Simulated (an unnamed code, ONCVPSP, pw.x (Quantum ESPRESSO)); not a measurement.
## From atom to crystal: ONCV potential for H

H, optimised norm-conserving Vanderbilt (ONCV), made with ONCVPSP 4.0.1.1 (patched build) (LDA (Perdew-Wang 92), scalar-relativistic). Core none, reference 1s1. Waves: 1s: rc 1.55 bohr, ncon 3, nbas 8, qcut 6.2 1/bohr, 3 projectors, debl 0.7 Ha; p scattering state at 0.11 Ha: rc 1.40 bohr, ncon 3, nbas 7, qcut 5.2 1/bohr, 2 projectors, debl 1.9 Ha. Local part: polynomial inside 1.00 bohr (lpopt 2, dvloc0 2 Ha). Core correction: none.

Atomic tests: cutoffs needed: 10 Ha and 14 Ha (the cutoffs (Ha) at which the residual kinetic energy of the hardest occupied pseudo-wave falls to 1 and 0.1 mHa per electron); ghost test: no bound ghost flagged; no localised positive-energy state flagged.

Crystal test: bcc H in pw.x 7.5, no spin, 18³ k-points, Fermi–Dirac smearing 0.01 Ry, cutoffs 35/140 Ry. The reference is all-electron LAPW (unnamed code) with the same functional, mesh and smearing; V0 and B0 come from Birch–Murnaghan fits to the pressures at five volumes. Errors are pseudo minus all-electron; Δ is the rms difference of the E(V) curves that follow from these fits, minima aligned, over ±6 % about the mean V0. Mesh and smearing are coarse, so the numbers serve the comparison and aren't converged zero-temperature values; the lattice is a test structure that the element need not adopt.

```csv
V (Å³/atom),P all-electron (GPa),P pseudo (GPa)
2.825,3.54,4.00
2.900,0.40,0.82
2.974,-2.42,-2.03
3.048,-4.95,-4.60
3.123,-7.22,-6.90
```

All-electron: a0 = 1.799 Å (V0 = 2.91 Å³/atom), B0 = 114.6 GPa.

Pseudopotential: mean pressure error (GPa): +0.39; a0 (Å): 1.801; a0 error (%): +0.12; B0 error (%): +0.2; Δ (meV/atom): 0.3. The largest radius (1.55 bohr) exceeds half the bond length (1.48 bohr), so the spheres overlap, which is one possible source of error among others.

At the middle volume, how do free energy and pressure move when the wave cutoff is lowered (ecutrho kept at four times it)?

```csv
cutoff (Ry),shift of F (meV/atom),shift of P (GPa)
16,+80.0,-10.22
21,+23.7,-4.47
28,+2.3,-0.75
```

The run at the middle volume (195 k-points, 3 iterations) took about 0.8 s on one core of a shared host (Neoverse-V1, 32 threads, 247 GiB, load 10).
